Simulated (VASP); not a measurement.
# MgO2 (I4/mcm) in VASP: a series of runs

One crystal, MgO2, is run at these levels: PBE; tasks: relaxation of cell and atoms.

All numbers are computed with VASP 6.6.1; they aren't measurements. Logs are shortened: lines on timing, memory, paths and dates and some standing lists are left out, and cuts for length are marked.

**1. The structure**

Symmetry: I4/mcm, No. 140, tetragonal system. The conventional cell has a = 3.999 Å, b = 3.999 Å, c = 4.746 Å, α = 90.00°, β = 90.00°, γ = 90.00°. Mg (site symmetry 422) is surrounded by 8 O at 2.00 Å. Around O (site symmetry m2m) lie 1 O at 1.30 Å.

The cell was built by a generator and needn't be a form met in nature.

**2. Relaxation of cell and atoms, PBE, target pressure 104 GPa, at which the enthalpy is minimised**

Contents of INCAR:

```
SYSTEM = MgO2
ALGO = Fast
EDIFF = 1E-7
EDIFFG = -0.002
ENCUT = 520
GGA = PE
IBRION = 2
ISIF = 3
ISMEAR = 0
LASPH = .TRUE.
LCHARG = .FALSE.
LREAL = .FALSE.
LWAVE = .FALSE.
NELM = 80
NSW = 80
PREC = Accurate
PSTRESS = 1040.0
SIGMA = 0.02
```

Contents of KPOINTS:

```
k-points
0
G
  2 2 2
  0 0 0
```

Contents of POSCAR:

```
MgO2
1.0
   -1.9997000000      1.9997000000      2.3729000000
    1.9997000000     -1.9997000000      2.3729000000
    1.9997000000      1.9997000000     -2.3729000000
Mg O
2 4
Direct
    0.2500000000      0.2500000000      0.0000000000
    0.7500000000      0.7500000000      0.0000000000
    0.1151000000      0.6151000000      0.7302000000
    0.6151000000      0.8849000000      0.5000000000
    0.8849000000      0.3849000000      0.2698000000
    0.3849000000      0.1151000000      0.5000000000
```

Potentials or basis: VASP PAW PBE potentials, release 64 (Mg, O).

Launch:

```sh
> cat potpaw_PBE.64/Mg/POTCAR potpaw_PBE.64/O/POTCAR > POTCAR
> mpirun -np 8 vasp_std > vasp.out
```

OUTCAR:

```text
SYSTEM = MgO2
   EDIFF = 1E-7
   EDIFFG = -0.002
   ENCUT = 520
   GGA = PE
   IBRION = 2
   ISIF = 3
   ISMEAR = 0
   LASPH = .TRUE.
   LREAL = .FALSE.
   NELM = 80
   NSW = 80
   PREC = Accurate
   PSTRESS = 1040.0

 ion  position               nearest neighbor table
   1  0.250  0.250  0.000-   5 2.00   3 2.00   6 2.00   6 2.00   4 2.00   3 2.00   4 2.00   5 2.00
                             2 2.37   2 2.37   4 2.77   6 2.77   4 2.77   3 2.77   6 2.77   3 2.77
   2  0.750  0.750  0.000-   5 2.00   4 2.00   3 2.00   4 2.00   6 2.00   6 2.00   3 2.00   5 2.00
                             1 2.37   1 2.37   4 2.77   6 2.77   4 2.77   3 2.77   3 2.77   6 2.77
   3  0.115  0.615  0.730-   5 1.30   2 2.00   1 2.00   1 2.00   2 2.00   1 2.77   2 2.77   2 2.77
                             1 2.77
   4  0.615  0.885  0.500-   6 1.30   2 2.00   2 2.00   1 2.00   1 2.00   1 2.77   2 2.77   1 2.77
                             2 2.77
   5  0.885  0.385  0.270-   3 1.30   2 2.00   1 2.00   2 2.00   1 2.00   1 2.77   2 2.77   2 2.77
                             1 2.77
   6  0.385  0.115  0.500-   4 1.30   1 2.00   1 2.00   2 2.00   2 2.00   2 2.77   2 2.77   1 2.77
                             1 2.77

  LATTYP: Found a body centered tetragonal cell.
 ALAT       =     3.9994000000
 C/A-ratio  =     1.1866279942

  Lattice vectors:

 A1 = (  -1.9997000000,   1.9997000000,   2.3729000000)
 A2 = (   1.9997000000,  -1.9997000000,   2.3729000000)
 A3 = (   1.9997000000,   1.9997000000,  -2.3729000000)

Analysis of symmetry for initial positions (statically):
=====================================================================
 Subroutine PRICEL returns:
 Original cell was already a primitive cell.

 Routine SETGRP: Setting up the symmetry group for a
 body centered tetragonal supercell.

 Subroutine GETGRP returns: Found 16 space group operations
 (whereof  8 operations were pure point group operations)
 out of a pool of 16 trial point group operations.

The static configuration has the point symmetry C_4h.
 The point group associated with its full space group is D_4h.

Analysis of symmetry for dynamics (positions and initial velocities):
=====================================================================
 Subroutine PRICEL returns:
 Original cell was already a primitive cell.

 Routine SETGRP: Setting up the symmetry group for a
 body centered tetragonal supercell.

 Subroutine GETGRP returns: Found 16 space group operations
 (whereof  8 operations were pure point group operations)
 out of a pool of 16 trial point group operations.

The dynamic configuration has the point symmetry C_4h.
 The point group associated with its full space group is D_4h.

 Subroutine INISYM returns: Found 16 space group operations
 (whereof  8 operations are pure point group operations),
 and found     1 'primitive' translations

----------------------------------------------------------------------------------------

                                     Primitive cell

  volume of cell :      37.9550

  direct lattice vectors                    reciprocal lattice vectors
    -1.999700000  1.999700000  2.372900000     0.000000000  0.250037506  0.210712630
     1.999700000 -1.999700000  2.372900000     0.250037506  0.000000000  0.210712630
     1.999700000  1.999700000 -2.372900000     0.250037506  0.250037506  0.000000000

  length of vectors
     3.691646596  3.691646596  3.691646596     0.326984047  0.326984047  0.353606432

  position of ions in fractional coordinates (direct lattice)
     0.250000000  0.250000000  0.000000000
     0.750000000  0.750000000  0.000000000
     0.115100000  0.615100000  0.730200000
     0.615100000  0.884900000  0.500000000
     0.884900000  0.384900000  0.269800000
     0.384900000  0.115100000  0.500000000

  ion indices of the primitive-cell ions
   primitive index   ion index
                 1           1
                 2           2
                 3           3
                 4           4
                 5           5
                 6           6

----------------------------------------------------------------------------------------

 KPOINTS: k-points

Automatic generation of k-mesh.
 Grid dimensions read from file:
 generate k-points for:    2    2    2

 Generating k-lattice:

  Cartesian coordinates                     Fractional coordinates (reciprocal lattice)
     0.000000000  0.125018753  0.105356315     0.500000000  0.000000000  0.000000000
     0.125018753  0.000000000  0.105356315     0.000000000  0.500000000  0.000000000
     0.125018753  0.125018753  0.000000000     0.000000000  0.000000000  0.500000000

  Length of vectors
     0.163492023  0.163492023  0.176803216

  Shift w.r.t. Gamma in fractional coordinates (k-lattice)
     0.000000000  0.000000000  0.000000000

 Subroutine IBZKPT returns following result:
 ===========================================

 Found      4 irreducible k-points:

 Following reciprocal coordinates:
            Coordinates               Weight
  0.000000  0.000000  0.000000      1.000000
  0.500000  0.000000  0.000000      4.000000
  0.500000  0.500000  0.000000      2.000000
  0.500000  0.500000  0.500000      1.000000
   k-points           NKPTS =      4   k-points in BZ     NKDIM =      4   number of bands    NBANDS=     24
   number of dos      NEDOS =    301   number of ions     NIONS =      6
   total plane-waves  NPLWV =  21952
   dimension x,y,z NGX =    28 NGY =   28 NGZ =   28
   dimension x,y,z NGXF=    56 NGYF=   56 NGZF=   56
   ions per type =               2   4
   NGX,Y,Z   is equivalent  to a cutoff of  12.61, 12.61, 12.61 a.u.
   NGXF,Y,Z  is equivalent  to a cutoff of  25.22, 25.22, 25.22 a.u.
 SYSTEM =  MgO2
   PREC   = accura    normal or accurate (medium, high low for compatibility)
   ISTART =      0    job   : 0-new  1-cont  2-samecut
   ICHARG =      2    charge: 1-file 2-atom 10-const
   ISPIN  =      1    spin polarized calculation?
   LNONCOLLINEAR =      F non collinear calculations
   LSORBIT =      F    spin-orbit coupling
   LASPH  =      T    aspherical Exc in radial PAW
   ENCUT  =  520.0 eV  38.22 Ry    6.18 a.u.   6.86  6.86  6.86*2*pi/ulx,y,z
   NELM   =     80;   NELMIN=  2; NELMDL= -5     # of ELM steps
   EDIFF  = 0.1E-06   stopping-criterion for ELM
   LREAL  =      F    real-space projection
   EDIFFG = -.2E-02   stopping-criterion for IOM
   NSW    =     80    number of steps for IOM
   IBRION =      2    ionic relax: 0-MD 1-quasi-New 2-CG
   NFREE  =      1    steps in history (QN), initial steepest desc. (CG)
   ISIF   =      3    stress and relaxation
   ISYM   =      2    0-nonsym 1-usesym 2-fastsym
   POTIM  = 0.5000    time-step for ionic-motion
   TEBEG  =    0.0;   TEEND  =   0.0 temperature during run
   PSTRESS= 1040.0 pullay stress
   NELECT =      28.0000    total number of electrons
   NUPDOWN=      -1.0000    fix difference up-down
   EMIN   =  10.00;   EMAX   =-10.00  energy-range for DOS
   EFERMI =   0.00;   METHOD = LEGACY
   ISMEAR =     0;   SIGMA  =   0.02  broadening in eV -4-tet -1-fermi 0-gaus
   EFERMI_NEDOS =   21; number of points for ismear=-14 and -15
   IALGO  =     68    algorithm
   IMIX   =      4    mixing-type and parameters
     AMIX     =   0.40;   BMIX     =  1.00
     AMIX_MAG =   1.60;   BMIX_MAG =  1.00
  volume/ion in A,a.u.               =       6.33        42.69
  Fermi-wavevector in a.u.,A,eV,Ry     =   1.479237  2.795353 29.771486  2.188143
  Thomas-Fermi vector in A             =   2.593420
   LORBIT       =      0    0 simple, 1 ext, 2 COOP (PROOUT), +10 PAW based schemes
   GGA     = PE    functional components
   LHFCALC =     F    Hartree Fock is set to
   AEXX    =    0.0000 exact exchange contribution
   IVDW    =     0    specifies the selected vdW correction
   LEPSILON=     F    determine dielectric tensor
   LRPA    =     F    only Hartree local field effects (RPA)
 conjugate gradient relaxation of ions
 non-spin polarized calculation
 RMM-DIIS sequential band-by-band and
 Gauss-broadening in eV      SIGMA  =   0.02
  energy-cutoff  :      520.00
  volume of cell :       37.96
 maximum number of plane-waves:      1033
 NGX is ok and might be reduce to    28
   NGX = 13   NGY = 13   NGZ = 13

--------------------------------------- Ionic step        1  -------------------------------------------

 number of electron      27.9999987 magnetization

 Free energy of the ion-electron system (eV)
  ---------------------------------------------------
  ext. energy  EPLUGINS =         0.00000000
  ---------------------------------------------------
  free energy    TOTEN  =       -27.54441633 eV

  energy without entropy =      -27.54441633  energy(sigma->0) =      -27.54441633

------------------------ aborting loop because EDIFF is reached ----------------------------------------

  FORCE on cell =-STRESS in cart. coord.  units (eV):
  Direction    XX          YY          ZZ          XY          YZ          ZX
  --------------------------------------------------------------------------------------
  -------------------------------------------------------------------------------------
  Total       28.1594461     28.1594461     21.8394176      0.0000000      0.0000000      0.0000000
  in kB     1188.6816794   1188.6816794    921.8972381      0.0000000      0.0000000      0.0000000
  external PRESSURE =      59.7535323 kB  Pullay stress =    1040.0000000 kB
[... 109 lines left out ...]
  energy  without entropy=      -27.4537782916  energy(sigma->0) =      -27.45377829

  enthalpy is  TOTEN    =        -2.3399330699 eV   P V=       25.1138452217

[... ionic steps 4 to 11 ...]

--------------------------------------- Ionic step       12  -------------------------------------------

 number of electron      28.0000033 magnetization

------------------------ aborting loop because EDIFF is reached ----------------------------------------
[... 79 lines left out ...]
--------------------------------------- Ionic step       14  -------------------------------------------

 number of electron      28.0000032 magnetization

 Free energy of the ion-electron system (eV)
  ---------------------------------------------------
  ext. energy  EPLUGINS =         0.00000000
  ---------------------------------------------------
  free energy    TOTEN  =       -27.92871175 eV

  energy without entropy =      -27.92871175  energy(sigma->0) =      -27.92871175

 E-fermi :   8.8816     XC(G=0): -13.0876

 val. band max:        8.7096229854   @ k =   0.5000   0.5000   0.5000
 cond. band min:      12.5585158486   @ k =   0.5000   0.0000   0.0000
 fundamental gap:      3.8488928633
 Fermi energy:         8.8815851277

 k-point     1 :       0.0000    0.0000    0.0000
  band No.  band energies     occupation
      1     -17.0073      2.00000
      2     -13.7467      2.00000
      3      -7.9100      2.00000
      4      -7.9100      2.00000
      5      -0.2101      2.00000
      6      -0.1156      2.00000
[... 16 lines left out ...]
     23      25.3149      0.00000
     24      26.4606      0.00000

 k-point     2 :       0.5000    0.0000    0.0000
  band No.  band energies     occupation
      1     -15.4125      2.00000
      2     -15.4125      2.00000
      3      -8.0860      2.00000
      4      -8.0860      2.00000
      5      -1.6872      2.00000
      6      -1.6872      2.00000
[... 16 lines left out ...]
     23      26.6809      0.00000
     24      26.6809      0.00000

 k-point     3 :       0.5000    0.5000    0.0000
  band No.  band energies     occupation
      1     -15.7675      2.00000
      2     -14.6959      2.00000
      3      -9.4018      2.00000
      4      -8.1562      2.00000
      5      -0.3344      2.00000
      6       0.3430      2.00000
[... 16 lines left out ...]
     23      26.3607      0.00000
     24      26.5443      0.00000

 k-point     4 :       0.5000    0.5000    0.5000
  band No.  band energies     occupation
      1     -15.5633      2.00000
      2     -14.7513      2.00000
      3      -8.6246      2.00000
      4      -8.6246      2.00000
      5      -2.0580      2.00000
      6       0.7817      2.00000
[... 53 lines left out ...]
  energy  without entropy=      -27.9287117475  energy(sigma->0) =      -27.92871175

  enthalpy is  TOTEN    =        -3.4230666955 eV   P V=       24.5056450520

 reached required accuracy - stopping structural energy minimisation
```

Wall time 29 s (8 MPI ranks of Intel Xeon Platinum 8488C (Sapphire Rapids), shared host); peak memory 0.11 GiB.

Results:

| Item | Value |
| --- | --- |
| Free energy | -27.9287 eV |
| Relaxed volume | 6.29 Å³/atom |
| Relaxed cell | a = 3.684 Å, b = 3.684 Å, c = 3.684 Å, α = 114.26°, β = 114.26°, γ = 100.28° |
| Space group after relaxing (to 0.05 Å) | I4/mcm (No. 140) |
| Energy change on relaxing (the enthalpy is what falls) | -64.0 meV/atom |
| Ionic steps | 14 |
| Pressure after relaxing | 104.0 GPa |
| Band gap on the k mesh | 3.85 eV, indirect (least direct gap 4.94 eV) |

Step by step:
```
step  energy change (eV)  largest force (eV/Å)  pressure (GPa)  volume (Å³)
   1              0.0000                5.3309          109.98        37.96
   2              1.7223                3.6845           96.04        39.23
   3              0.0906                3.9295           91.58        38.69
   4             -0.5926                2.0916           93.61        38.37
   5             -0.5616                1.3873          100.83        38.11
   6             -0.6668                0.2084           97.30        38.21
   7             -0.6576                0.0478           97.86        38.19
   8             -0.6546                0.1170           98.01        38.18
   9              0.0601                0.0511          113.52        37.10
  10             -0.3697                0.0516          104.26        37.73
  11             -0.3873                0.0693          103.84        37.76
  12             -0.3808                0.0242          104.00        37.75
  13             -0.3858                0.0107          104.02        37.75
  14             -0.3843                0.0001          104.01        37.75
```

Final structure:
```cif
data_structure
_symmetry_space_group_name_H-M 'P 1'
_symmetry_Int_Tables_number 1
_cell_length_a 3.6837
_cell_length_b 3.6837
_cell_length_c 3.6837
_cell_angle_alpha 114.256
_cell_angle_beta 114.256
_cell_angle_gamma 100.275
_cell_volume 37.75
loop_
_atom_site_label
_atom_site_type_symbol
_atom_site_fract_x
_atom_site_fract_y
_atom_site_fract_z
_atom_site_occupancy
Mg1 Mg 0.25000 0.25000 0.00000 1
Mg2 Mg 0.75000 0.75000 0.00000 1
O1 O 0.12450 0.62450 0.74899 1
O2 O 0.62450 0.87550 0.50000 1
O3 O 0.87550 0.37550 0.25101 1
O4 O 0.37550 0.12450 0.50000 1
```

Caveat: the k mesh is coarse (spacing up to 1.11 Å⁻¹), so the values aren't converged; the cell is relaxed towards a set pressure, so the enthalpy falls and the energy may rise. A k mesh can miss the band edges.

**3. Relaxation of cell and atoms, PBE, target pressure 104 GPa, at which the enthalpy is minimised**

This run uses another cell than the first one, of 6.29 Å³/atom, 0.995 times its volume.

INCAR is that of step 2.

KPOINTS is that of step 2.

Contents of POSCAR:

```
MgO2                                    
1.0
   -1.9993631534      1.9993631534      2.3610219367
    1.9993631534     -1.9993631534      2.3610219367
    1.9993631534      1.9993631534     -2.3610219367
  Mg              O             
     2     4
Direct
     0.2500000000000000    0.2500000000000000    0.0000000000000000
     0.7500000000000000    0.7500000000000000    0.0000000000000000
     0.1244957495553965    0.6244957495553966    0.7489914991107930
     0.6244957495553966    0.8755042504446034    0.5000000000000000
     0.8755042504446034    0.3755042504446035    0.2510085008891999
     0.3755042504446036    0.1244957495553965    0.5000000000000000
```

Potentials or basis: VASP PAW PBE potentials, release 64 (Mg, O).

Launch:

```sh
> cat potpaw_PBE.64/Mg/POTCAR potpaw_PBE.64/O/POTCAR > POTCAR
> mpirun -np 8 vasp_std > vasp.out
```

Run time: 7.9 s. Hardware: 8 MPI ranks of Intel Xeon Platinum 8488C (Sapphire Rapids), shared host; peak memory 0.1 GiB.

It converged, with:

| Quantity | Value |
| --- | --- |
| Free energy | -27.9284 eV |
| Pressure after relaxing | 104.0 GPa |
| Band gap on the k mesh | 3.85 eV, indirect (least direct gap 4.94 eV) |

Final structure:
```
Mg O
1.0
    -1.99936    1.99936    2.36102
     1.99936   -1.99936    2.36102
     1.99936    1.99936   -2.36102
Mg O
2 4
Cartesian
  0.0000 0.0000 1.1805
  0.0000 0.0000 3.5415
  2.4972 0.4978 0.0000
  1.5015 0.4978 2.3610
  -0.4978 1.5015 2.3610
  0.4978 1.5015 0.0000
```

Levels at points of the mesh, in eV from the valence-band top:
| k point | band 11 | band 12 | band 13 | band 14 | band 15 | band 16 | band 17 | band 18 |
| --- | --- | --- | --- | --- | --- | --- | --- | --- |
| (0.00, 0.00, 0.00) | -4.71 | -3.90 | -3.90 | -0.53 | 5.18 | 5.18 | 8.37 | 11.58 |
| (0.50, 0.00, 0.00) | -2.86 | -2.86 | -2.38 | -2.38 | 3.85 | 3.85 | 11.14 | 11.14 |
| (0.50, 0.50, 0.00) | -4.36 | -2.87 | -2.59 | -1.62 | 4.49 | 4.90 | 10.71 | 10.72 |
| (0.50, 0.50, 0.50) | -4.12 | -1.66 | -1.66 | 0.00 | 4.94 | 4.94 | 12.28 | 13.08 |

Caveat: the k mesh is coarse (spacing up to 1.11 Å⁻¹), so the values aren't converged; the relaxation stopped at its first step, so nothing moved; the cell is relaxed towards a set pressure, so the enthalpy falls and the energy may rise.
